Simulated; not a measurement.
# InSb under strain — 121Sb nuclear quadrupole resonance

Cell: a COD entry, relaxed with PBE at fixed cell and then changed (z stretched by 1 %, ions relaxed).

```
CELL_PARAMETERS angstrom
5.35700 0.00000 0.00000
0.00000 5.71200 0.00000
0.00000 0.00000 3.09363
ATOMIC_POSITIONS crystal
In 0.00000 0.00000 0.16814
In 0.50000 0.50000 0.83186
Sb 0.50000 0.00000 0.70818
Sb 0.00000 0.50000 0.29182
```

Atoms are numbered from 1 in the order listed; like atoms form one site, named after its first atom.

All values are calculated (DFT, PBE, plane waves and PAW, scalar-relativistic, 420 eV cutoff, Γ-centred 9×8×15 k-points, Fermi–Dirac smearing 0.05 eV), not measured.

121Sb: I = 5/2, Q = -543.0 mb (year-2017 value). Static lattice, zero field.

(1) Predict the zero-field 121Sb lines of each site.

(2) And for ¹²³Sb (I = 7/2, Q = -692.0 mb) on Sb?

## Answers

(1) For I = 5/2 and η = 0 the lines are 3|C_Q|/20 and twice that; η pulls their ratio below 2. At large η the states mix, and weaker lines appear at sums of the main ones; lines under 5 % of the strongest are left out.

| site | atoms | V_zz (10²¹ V/m²) | C_Q (MHz) | η | line frequencies (MHz) |
| --- | --- | --- | --- | --- | --- |
| Sb | 3, 4 | 11.87 | -156 | 0.91 | 38.9, 41.8, 80.7 |

(2) C_Q scales with Q to -199 MHz, with lines at 26.3, 35.5, 38.7 MHz.

With no gap above 0.1 eV, as in a metal, the gradients can converge slowly in k. Without spin–orbit coupling (the program notes it for In and Sb) the gradients can shift by some per cent, and by up to a factor of two, as the program warns. With these PAW files V_zz is typically within 2 to 3 % of all-electron values, but misses above 10 % occur on Sb. At this changed cell the PBE pressure is 12 GPa.

Cost: the run behind this (4 atoms in its input) needed 86 s of wall time on one thread of Intel Xeon Platinum 8259CL (Skylake/Cascade Lake), with a peak memory of 0.9 GiB. Command: `dft run input.yaml --threads 1 --pin off --max-ram 3072MiB --backend cpu --events-out ev --progress --plain --runs-dir out`. The host was shared, and the program was a development build.
